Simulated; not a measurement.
# TaAs (element-swapped structure): how the settings move a single-point run

How sensitive is a single-point run of TaAs (element-swapped structure) to its settings? A reference run comes first, then four runs with altered input.

Program: an electronic-structure code. Level of theory: reference: DFT PBE, plane waves, PAW, scalar-relativistic, no spin polarisation. These are calculated values, not measurements.

## (1) The structure to begin with

Symmetry: Fm-3m, No. 225, cubic system. The conventional cell has a = 5.149 Å, b = 5.149 Å, c = 5.149 Å, α = 90.00°, β = 90.00°, γ = 90.00°. Around Ta (site symmetry m-3m) lie 6 As at 2.57 Å. As (site symmetry m-3m) is surrounded by 6 Ta at 2.57 Å.

Coordinates:

```
Ta As
1.0
     0.00000    2.57448    2.57448
     2.57448    0.00000    2.57448
     2.57448    2.57448    0.00000
Ta As
1 1
Cartesian
  0.0000 0.0000 0.0000
  2.5745 2.5745 2.5745
```

## (2) Baseline

File input.yaml:

```yaml
crystal:
  lattice:
    - [0.0, 2.574479, 2.574479]
    - [2.574479, 0.0, 2.574479]
    - [2.574479, 2.574479, 0.0]
  atoms:
    - { symbol: Ta, position: [0.0, 0.0, 0.0] }
    - { symbol: As, position: [0.5, 0.5, 0.5] }
  symmetry: { tolerance: 0.0003 }
kpoints:
  mp_grid: { grid: [6, 6, 6], shift: [0, 0, 0] }
magnetization:
  spin_polarized: false
scf:
  occupations: { method: fermi_dirac, width: 0.0716 }
hamiltonian:
  pseudopotentials: { kind: paw }
  xc: pbe
basis:
  ecutwfc: 420
output:
  forces: true
  stress: true
  eigenvalues: true
```

Run with:

```
$ dft run input.yaml --threads 1 --pin off --max-ram 2560MiB --backend cpu --events-out ev --progress --plain --runs-dir out
```

Output, shortened:

```text
Warning: RAYON_NUM_THREADS=1 ignored (pool sized by the plan → 1); use --threads N
[...]
Pseudopotentials: kind: paw
Pseudopotential: Ta, paw, valence charge 13, recommended cutoff 420 eV (normal), Ta.paw
Pseudopotential: As, paw, valence charge 15, recommended cutoff 420 eV (normal), As.paw
Functional definition: PBE
[...]
Crystal: 2 atoms, lattice volume = 34.127 Å³
Basis set: ecut = 420 eV, 645 PW (Γ), exchange–correlation on 50×50×50 points (8 copies of the dense FFT grid, shifted against one another)
Bands: 18, of which v1, the nominal top of the filled ones, is band 14 counted from 1 (13 counted from 0)
Symmetry: 48 space group operations
Space group: Fm-3m (ITA 225), of the structure as read, at distance tolerance 9.7e-4 Å
k-points: 16 of 216
[...]
SCF iter   1: F=—  HF=-14788.224881 eV  |F-HF|=—  |Δ(HF+E_count)|=         —  Δρ=6.23e-3  dr2=1.84e-2  ethr=1.77e-3  ⟨swp⟩=5.7  Hψ=3086  notcnv=0
[...]
SCF iter   6: F=-14788.219492 eV  HF=-14788.219492 eV  |F-HF|=5.68e-8  |Δ(HF+E_count)|=   5.02e-7  Δρ=9.79e-6  dr2=2.95e-8  ethr=3.57e-10  ⟨swp⟩=6.3  Hψ=1552  notcnv=0
[...]
SCF converged after 6 iterations
Free energy (F): -14788.219492 eV
[...]
E sigma→0 (E₀):  -14788.199914 eV
Entropy (-TS):   -0.039156 eV (-19.578 meV/atom)
Fermi energy:    18.175475 eV
[...]
--- Forces (eV/Å), atoms counted from 1 ---
  atom   1  Ta    -0.00000000     0.00000000    -0.00000000
  atom   2  As     0.00000000    -0.00000000     0.00000000
[...]
--- Stress (GPa, compression-positive) ---
       12.912583       0.000000       0.000000
        0.000000      12.912583       0.000000
        0.000000       0.000000      12.912583
  P = ⅓ Tr σ = 12.9126 GPa (129.126 kbar)
--- Band table (eV; the first three rows and the last of 16) ---
  k-point 0: bands = ["-50.7728", "-18.1324", "-18.1324", "-18.0963", "-18.0963", "-18.0963", "-17.2842", "-17.2842", "-17.2842", "3.4669", "16.3911", "16.3911", "16.3911", "17.2170", "17.2170", "17.7841", "17.7841", "17.7841", "22.6036", "25.4137", "32.8326", "32.8326"]
[...]
```

It took 0.62 s on 1 thread of Intel Xeon 6975P-C (Granite Rapids), shared host; peak memory 0.35 GiB.

## (3) Changed: mp_grid.grid [5, 5, 5], dr2_threshold 1.0e-08, scf.algorithm direct_min

input.yaml, as its differences from that of step 2:

```diff
@@ -10,3 +10,3 @@
 kpoints:
-  mp_grid: { grid: [6, 6, 6], shift: [0, 0, 0] }
+  mp_grid: { grid: [5, 5, 5], shift: [0, 0, 0] }
 magnetization:
@@ -15,2 +15,4 @@
   occupations: { method: fermi_dirac, width: 0.0716 }
+  convergence: { dr2_threshold: 1.0e-08 }
+  algorithm: direct_min
 hamiltonian:
@@ -24 +26,5 @@
   eigenvalues: true
+  write_density: true
+  write_potential: true
+  elf: true
+  volumetric_format: npy
```

Run with:

```
$ dft run input.yaml --threads 1 --pin off --max-ram 2560MiB --backend cpu --events-out ev --progress --plain --runs-dir out
```

Output, shortened:

```text
Warning: output.stress: scf.convergence.dr2_threshold = 1e-8 eV is looser than the 2e-10 eV advised for a printed stress (1e-10 eV for each atom of the cell: 2). What an SCF threshold leaves in a stress goes as its square root, and in the free energy as the threshold itself, and one [...]
Warning: RAYON_NUM_THREADS=1 ignored (pool sized by the plan → 1); use --threads N
[...]
[... 4 set-up lines as earlier in the session ...]
[...]
Crystal: 2 atoms, lattice volume = 34.127 Å³
Basis set: ecut = 420 eV, 645 PW (Γ), exchange–correlation on 50×50×50 points (8 copies of the dense FFT grid, shifted against one another)
Bands: 18, of which v1, the nominal top of the filled ones, is band 14 counted from 1 (13 counted from 0)
[... 2 set-up lines as earlier in the session ...]
k-points: 10 of 125
[...]
SCF iter   1: F=—  HF=-14788.281564 eV  |F-HF|=—  |Δ(HF+E_count)|=         —  Δρ=6.85e-3  dr2=2.69e-2  ethr=1.77e-3  ⟨swp⟩=7.7  Hψ=1648  notcnv=0
[...]
SCF iter   5: F=-14788.273887 eV  HF=-14788.273887 eV  |F-HF|=5.60e-10  |Δ(HF+E_count)|=   4.87e-9  Δρ=7.78e-7  dr2=2.37e-10  ethr=6.27e-11  ⟨swp⟩=4.0  Hψ=534  notcnv=0
[...]
SCF converged after 5 iterations
Stability not checked: this state was not tested for a lower state beside it, because a direct minimisation reached the state, and no test of it is asked (direct_minimisation; see scf.lower_state_search)
Free energy (F): -14788.273887 eV
[...]
E sigma→0 (E₀):  -14788.265469 eV
Entropy (-TS):   -0.016836 eV (-8.418 meV/atom)
Fermi energy:    18.304134 eV
[...]
--- Forces (eV/Å), atoms counted from 1 ---
  atom   1  Ta    -0.00000000     0.00000000    -0.00000000
  atom   2  As    -0.00000000     0.00000000    -0.00000000
[...]
--- Stress (GPa, compression-positive) ---
       12.556091       0.000000      -0.000000
       -0.000000      12.556091       0.000000
        0.000000       0.000000      12.556091
  P = ⅓ Tr σ = 12.5561 GPa (125.561 kbar)
--- Band table (eV; the first three rows and the last of 10) ---
[... band rows left out ...]
[...]
```

Run time: 0.99 s. Hardware: 1 thread of Intel Xeon 6975P-C (Granite Rapids), shared host; peak memory 0.34 GiB.

Changing the k-point mesh, convergence setting and solver moves the energy by -27.2 meV/atom, and the pressure goes from 12.9 to 12.6 GPa. Sampling errors of the energy have no fixed sign. Of the settings changed, the mesh is the one that moves energies this far. The variant is not converged in its settings.

## (4) Changing settings: occupations.method gaussian, occupations.width 0.3, ecutrho_ratio 8

input.yaml, as its differences from that of step 2:

```diff
@@ -14,3 +14,3 @@
 scf:
-  occupations: { method: fermi_dirac, width: 0.0716 }
+  occupations: { method: gaussian, width: 0.3 }
 hamiltonian:
@@ -20,2 +20,3 @@
   ecutwfc: 420
+  ecutrho_ratio: 8
 output:
```

Run with:

```
$ dft run input.yaml --threads 1 --pin off --max-ram 2560MiB --backend cpu --events-out ev --progress --plain --runs-dir out
```

Output, shortened:

```text
Warning: RAYON_NUM_THREADS=1 ignored (pool sized by the plan → 1); use --threads N
[...]
[... 4 set-up lines as earlier in the session ...]
[...]
Crystal: 2 atoms, lattice volume = 34.127 Å³
Basis set: ecut = 420 eV, 645 PW (Γ), exchange–correlation on 72×72×72 points (8 copies of the dense FFT grid, shifted against one another)
Bands: 18, of which v1, the nominal top of the filled ones, is band 14 counted from 1 (13 counted from 0)
[... 2 set-up lines as earlier in the session ...]
k-points: 16 of 216
[...]
SCF iter   1: F=—  HF=-14788.254039 eV  |F-HF|=—  |Δ(HF+E_count)|=         —  Δρ=5.92e-3  dr2=1.57e-2  ethr=1.77e-3  ⟨swp⟩=5.1  Hψ=2858  notcnv=0
[...]
SCF iter   6: F=-14788.249708 eV  HF=-14788.249708 eV  |F-HF|=4.75e-8  |Δ(HF+E_count)|=   6.29e-7  Δρ=1.01e-5  dr2=3.25e-8  ethr=3.57e-10  ⟨swp⟩=6.6  Hψ=1688  notcnv=0
[...]
SCF converged after 6 iterations
Free energy (F): -14788.249708 eV
[...]
E sigma→0 (E₀):  -14788.206002 eV
Entropy (-TS):   -0.087412 eV (-43.706 meV/atom)
Fermi energy:    18.159558 eV
[...]
--- Forces (eV/Å), atoms counted from 1 ---
  atom   1  Ta    -0.00000000     0.00000000     0.00000000
  atom   2  As     0.00000000     0.00000000     0.00000000
[...]
--- Stress (GPa, compression-positive) ---
       12.920619       0.000000       0.000000
        0.000000      12.920619       0.000000
        0.000000       0.000000      12.920619
  P = ⅓ Tr σ = 12.9206 GPa (129.206 kbar)
--- Band table (eV; the first three rows and the last of 16) ---
  k-point 0: bands = ["-50.7564", "-18.1418", "-18.1418", "-18.1057", "-18.1057", "-18.1057", "-17.2696", "-17.2696", "-17.2696", "3.4640", "16.3965", "16.3965", "16.3965", "17.2236", "17.2236", "17.7803", "17.7803", "17.7803", "22.6019", "25.4137", "32.8362", "32.8362"]
[...]
```

It took 0.7 s on 1 thread of Intel Xeon 6975P-C (Granite Rapids), shared host; peak memory 0.37 GiB.

Changing the smearing and numerical grids moves the energy by -3.0 meV/atom (σ→0 values). These settings are too coarse to quote as the system's properties.

## (5) Changing settings: mp_grid.shift [0.5, 0.5, 0.5], mixing.algorithm msr1, mixing.beta 0.9, mixing.ndim 8, ecutrho_ratio 4

input.yaml, as its differences from that of step 2:

```diff
@@ -10,3 +10,3 @@
 kpoints:
-  mp_grid: { grid: [6, 6, 6], shift: [0, 0, 0] }
+  mp_grid: { grid: [6, 6, 6], shift: [0.5, 0.5, 0.5] }
 magnetization:
@@ -15,2 +15,3 @@
   occupations: { method: fermi_dirac, width: 0.0716 }
+  mixing: { algorithm: msr1, beta: 0.9, ndim: 8 }
 hamiltonian:
@@ -20,2 +21,3 @@
   ecutwfc: 420
+  ecutrho_ratio: 4
 output:
@@ -24 +26,5 @@
   eigenvalues: true
+  write_density: true
+  write_potential: true
+  elf: true
+  volumetric_format: npy
```

Run with:

```
$ dft run input.yaml --threads 1 --pin off --max-ram 2560MiB --backend cpu --events-out ev --progress --plain --runs-dir out
```

Output:

```text
Warning: crystal.symmetry: narrowed to the stabiliser of the k-point mesh — unitary ops 48 → 12; excluded 36 operations that carry a point of the 6×6×6 mesh (shift [0.5, 0.5, 0.5]) off the mesh (the run samples exactly the mesh kpoints.mp_grid names, as under crystal.symmetry.detect: false, and its converged state has the mesh's symmetry, not the crystal's; ε∞, the Born charges and the force constants of a linear response (`dielectric:` by the response, `phonons.method: dfpt`) are averaged over those of the crystal's operations that the state keeps within a tolerance, where `mesh_tensors`, `unaveraged_element` or `gamma_mean_max_change_ev_ang2` stands beside them; a row that `dielectric.field_direction` solves alone is averaged likewise, with nothing beside; a Γ-centred mesh of equal divisions is mapped onto itself by every operation and keeps the whole group, as does a half-shifted one under kpoints.further_shifts: images)
Warning: RAYON_NUM_THREADS=1 ignored (pool sized by the plan → 1); use --threads N
Engine: dft, x86_64-unknown-linux-gnu
[... 4 set-up lines as earlier in the session ...]
  parameter kappa = 0.804
  parameter beta = 0.06672455060314922
  exchange = pbe_x(kappa = kappa, mu = beta*pi^2/3)
  correlation = pbe_c(beta = beta)
Crystal: 2 atoms, lattice volume = 34.127 Å³
Basis set: ecut = 420 eV, 645 PW (Γ), exchange–correlation on 50×50×50 points (8 copies of the dense FFT grid, shifted against one another)
Bands: 18, of which v1, the nominal top of the filled ones, is band 14 counted from 1 (13 counted from 0)
Symmetry: 12 space group operations
k-points: 28 of 216
Non-local potential: Ta, projectors of the file, l = 0: 3, l = 1: 2, l = 2: 2, l = 3: 1
Non-local potential: As, projectors of the file, l = 0: 2, l = 1: 2, l = 2: 3, l = 3: 1
PAW form: soft (Blöchl's): semilocal exchange-correlation on the pseudo side does not see the compensation charge
PAW one-centre angular grid: Ta, 590 points (default); XC on 64 Gauss nodes
PAW one-centre angular grid: As, 590 points (default); XC on 64 Gauss nodes
Initial density: superposition of atomic densities (neutral atoms: chi_scale 0, normalization atom), corrected by the library's trained network
Initial wavefunctions: pseudopotential atomic-orbital guess
Functional: x = pbe(κ = 0.804, μ = 0.2195149727645171), c = pbe(β = 0.06672455060314922)
SCF iter   1: F=—  HF=-14788.259278 eV  |F-HF|=—  |Δ(HF+E_count)|=         —  Δρ=5.86e-3  dr2=1.19e-2  ethr=1.77e-3  ⟨swp⟩=5.8  Hψ=2486  notcnv=0
preconditioner: auto → Kerker (q_TF=auto, 2.640 Å⁻¹)  [metal: Δε(μ)=0.072 eV  Ē_g=7.987 eV  σ=0.072 eV  W_gap=0.24  n_scr=14 (ndim 8)  ℏωp=20.1 eV  f_vac=0.000  D(μ)=1.37/eV (n_scr^D=14)]
SCF iter   2: F=—  HF=-14788.256388 eV  |F-HF|=—  |Δ(HF+E_count)|=   2.89e-3  Δρ=1.33e-3  dr2=3.88e-4  ethr=4.25e-5  ⟨swp⟩=2.1  Hψ=854  notcnv=0
SCF iter   3: F=—  HF=-14788.256363 eV  |F-HF|=—  |Δ(HF+E_count)|=   2.58e-5  Δρ=5.15e-4  dr2=8.31e-5  ethr=1.38e-6  ⟨swp⟩=2.0  Hψ=868  notcnv=0
SCF iter   4: F=—  HF=-14788.256258 eV  |F-HF|=—  |Δ(HF+E_count)|=   1.04e-4  Δρ=2.15e-4  dr2=1.59e-5  ethr=2.97e-7  ⟨swp⟩=2.0  Hψ=872  notcnv=0
SCF iter   5: F=—  HF=-14788.256256 eV  |F-HF|=—  |Δ(HF+E_count)|=   2.39e-6  Δρ=5.47e-5  dr2=1.22e-6  ethr=5.66e-8  ⟨swp⟩=2.0  Hψ=845  notcnv=0
SCF iter   6: F=-14788.256255 eV  HF=-14788.256255 eV  |F-HF|=5.43e-9  |Δ(HF+E_count)|=   2.65e-7  Δρ=9.68e-6  dr2=3.28e-8  ethr=3.57e-10  ⟨swp⟩=6.2  Hψ=3054  notcnv=0
SCF 1 converged in 6 iterations: F = -14788.256255 eV  dr2 = 3.28e-8
SCF converged after 6 iterations
Free energy (F): -14788.256255 eV
Harris-Foulkes:  -14788.256255 eV  (|F-HF|=5.43e-9)
Internal energy: -14788.232089 eV  (E = F + TS)
E sigma→0 (E₀):  -14788.244172 eV
Entropy (-TS):   -0.024166 eV (-12.083 meV/atom)
Fermi energy:    18.139098 eV
--- Per-component energies (eV) ---
  E_band       = -262.748213
  E_kinetic    = 475.031949
  E_local      = -1996.708644  (includes V_loc(G=0)·N_el)
  E_nonlocal   = -654.828023
  E_hartree    = 1041.516640
  E_xc         = -299.851478
  E_vxc        = -286.366737  (∫ρ·V_xc dr)
  E_paw        = -10233.166961  (= ΣΔE_a)
  E_vpaw       = 117.082100  (= ΣTr[D̂ρ^β])
  E_aug_tail   = 0.000137  (compensation charges beyond the density's cutoff)
  E_ewald      = -3120.225709
  E_smearing   = -0.024166  (= −TS)
  E_closure    = 0.000000  (closes the sum)
  Σ components = -14788.256255   (vs F -14788.256255, Δ=0.00e0)
--- Forces (eV/Å), atoms counted from 1 ---
  atom   1  Ta    -0.00000000    -0.00000000    -0.00000000
  atom   2  As     0.00000000    -0.00000000     0.00000000
  max |Σ_I F_I| component: 3.42e-30 eV/Å
--- Stress (GPa, compression-positive) ---
       12.175931      -0.740075      -0.740075
       -0.740075      12.175931      -0.740075
       -0.740075      -0.740075      12.175931
  P = ⅓ Tr σ = 12.1759 GPa (121.759 kbar)
--- Band table (eV; the first three rows and the last of 28) ---
  k-point 0: bands = ["-50.7418", "-18.1863", "-18.1863", "-18.1439", "-18.1439", "-18.1408", "-17.2647", "-17.2506", "-17.2506", "3.5797", "15.7440", "16.0569", "16.0569", "16.7195", "16.7195", "17.8407", "18.9097", "18.9097"]
  k-point 1: bands = ["-50.7399", "-18.2289", "-18.2027", "-18.1467", "-18.1431", "-18.1400", "-17.3041", "-17.2514", "-17.2048", "4.2188", "13.6812", "14.5375", "14.7533", "16.9462", "17.5811", "18.4509", "19.9709", "21.9107"]
  k-point 2: bands = ["-50.7370", "-18.2694", "-18.2459", "-18.1535", "-18.1414", "-18.1374", "-17.3824", "-17.2065", "-17.1681", "5.5467", "11.1200", "13.4614", "13.5748", "18.1706", "18.4322", "19.1643", "22.6537", "22.8684"]
  k-point 27: bands = ["-50.7356", "-18.2704", "-18.2474", "-18.1497", "-18.1405", "-18.1394", "-17.3953", "-17.2296", "-17.1783", "6.1916", "10.4800", "13.0838", "13.3985", "18.6646", "18.9161", "19.2631", "22.2228", "23.0518"]
```

It took 0.86 s on 1 thread of Intel Xeon 6975P-C (Granite Rapids), shared host; peak memory 0.37 GiB.

Changing the k-point mesh and mixing moves the energy by -18.4 meV/atom, and the pressure goes from 12.9 to 12.2 GPa. The energy is not variational in the mesh, so the sign tells nothing. Of the settings changed, the mesh is the one that moves energies this far.

## (6) Variant: scf.algorithm density_mixing, chi_scale 0.1

input.yaml, as its differences from that of step 2:

```diff
@@ -15,2 +15,4 @@
   occupations: { method: fermi_dirac, width: 0.0716 }
+  algorithm: density_mixing
+  initial_density: { chi_scale: 0.1 }
 hamiltonian:
```

Run with:

```
$ dft run input.yaml --threads 1 --pin off --max-ram 2560MiB --backend cpu --events-out ev --progress --plain --runs-dir out
```

Output, shortened:

```text
Warning: RAYON_NUM_THREADS=1 ignored (pool sized by the plan → 1); use --threads N
[...]
[... 4 set-up lines as earlier in the session ...]
[...]
Crystal: 2 atoms, lattice volume = 34.127 Å³
Basis set: ecut = 420 eV, 645 PW (Γ), exchange–correlation on 50×50×50 points (8 copies of the dense FFT grid, shifted against one another)
Bands: 18, of which v1, the nominal top of the filled ones, is band 14 counted from 1 (13 counted from 0)
[... 2 set-up lines as earlier in the session ...]
k-points: 16 of 216
[...]
SCF iter   1: F=—  HF=-14788.301266 eV  |F-HF|=—  |Δ(HF+E_count)|=         —  Δρ=3.59e-2  dr2=3.63e-1  ethr=3.10e-3  ⟨swp⟩=5.6  Hψ=3051  notcnv=0  defer=1
[...]
SCF iter   7: F=-14788.219492 eV  HF=-14788.219492 eV  |F-HF|=1.18e-9  |Δ(HF+E_count)|=   3.77e-7  Δρ=1.36e-5  dr2=7.20e-8  ethr=3.57e-10  ⟨swp⟩=8.7  Hψ=1665  notcnv=0
[...]
SCF converged after 7 iterations
Free energy (F): -14788.219492 eV
[...]
E sigma→0 (E₀):  -14788.199914 eV
Entropy (-TS):   -0.039157 eV (-19.578 meV/atom)
Fermi energy:    18.175323 eV
[...]
--- Forces (eV/Å), atoms counted from 1 ---
  atom   1  Ta    -0.00000000    -0.00000000    -0.00000000
  atom   2  As     0.00000000    -0.00000000    -0.00000000
[...]
--- Stress (GPa, compression-positive) ---
       12.912370       0.000000       0.000000
        0.000000      12.912370      -0.000000
        0.000000      -0.000000      12.912370
  P = ⅓ Tr σ = 12.9124 GPa (129.124 kbar)
--- Band table (eV; the first three rows and the last of 16) ---
  k-point 0: bands = ["-50.7731", "-18.1328", "-18.1328", "-18.0967", "-18.0967", "-18.0967", "-17.2845", "-17.2845", "-17.2845", "3.4669", "16.3910", "16.3910", "16.3910", "17.2168", "17.2168", "17.7840", "17.7840", "17.7840", "22.6035", "25.4136", "32.8325", "32.8325"]
[...]
```

It took 0.65 s on 1 thread of Intel Xeon 6975P-C (Granite Rapids), shared host; peak memory 0.33 GiB.

With the changed solver and start the energy agrees within 0.5 meV/atom. Cost: 7 SCF cycles against 6.

## (7) Side by side

| run | ending | energy change | pressure (GPa) | gap (eV) | force (eV/Å) | cycles | time |
| --- | --- | --- | --- | --- | --- | --- | --- |
| reference | converged | 0 | 12.9 | 0.00 | 0.00 | 6 | 0.62 s |
| 1: mp_grid.grid [5, 5, 5], dr2_threshold 1.0e-08, scf.algorithm direct_min | converged | -27.2 meV/atom | 12.6 | 0.00 | 0.00 | 5 | 0.99 s |
| 2: occupations.method gaussian, occupations.width 0.3, ecutrho_ratio 8 | converged | -3.0 meV/atom (σ→0) | 12.9 | 0.00 | 0.00 | 6 | 0.7 s |
| 3: mp_grid.shift [0.5, 0.5, 0.5], mixing.algorithm msr1, mixing.beta 0.9, mixing.ndim 8, ecutrho_ratio 4 | converged | -18.4 meV/atom | 12.2 | 0.00 | 0.00 | 6 | 0.86 s |
| 4: scf.algorithm density_mixing, chi_scale 0.1 | converged | 0.0 meV/atom | 12.9 | 0.00 | 0.00 | 7 | 0.65 s |

Times don't compare one to one where runs were asked for different outputs or read a saved state (see the inputs); cycles may leave out searches for a lower state.

Residual by cycle in the longest SCF loop of each run; runs are numbered as in the table. The quantity is the density residual dr2, in eV.

| cycle | reference | run 1 | run 2 | run 3 | run 4 |
| --- | --- | --- | --- | --- | --- |
| 1 | 0.0184 | 0.0269 | 0.0157 | 0.0119 | 0.363 |
| 2 | 0.00378 | 8.6e-4 | 0.00313 | 3.9e-4 | 0.111 |
| 3 | 1.5e-4 | 3.4e-6 | 1.5e-4 | 8.3e-5 | 0.00726 |
| 4 | 2.3e-5 | 1.8e-8 | 2.3e-5 | 1.6e-5 | 4.4e-4 |
| 5 | 1.2e-6 | 2.4e-10 | 1.2e-6 | 1.2e-6 | 1.7e-5 |
| 6 | 2.9e-8 | - | 3.2e-8 | 3.3e-8 | 7.5e-7 |
| 7 | - | - | - | - | 7.2e-8 |

**Reading.** The structure is not at rest: the sound run finds 13 GPa, so these are no properties of the relaxed crystal. 

Caveats on the reference run: its mesh is coarse for a cell with so small a gap or none; the structure is made up and not relaxed.
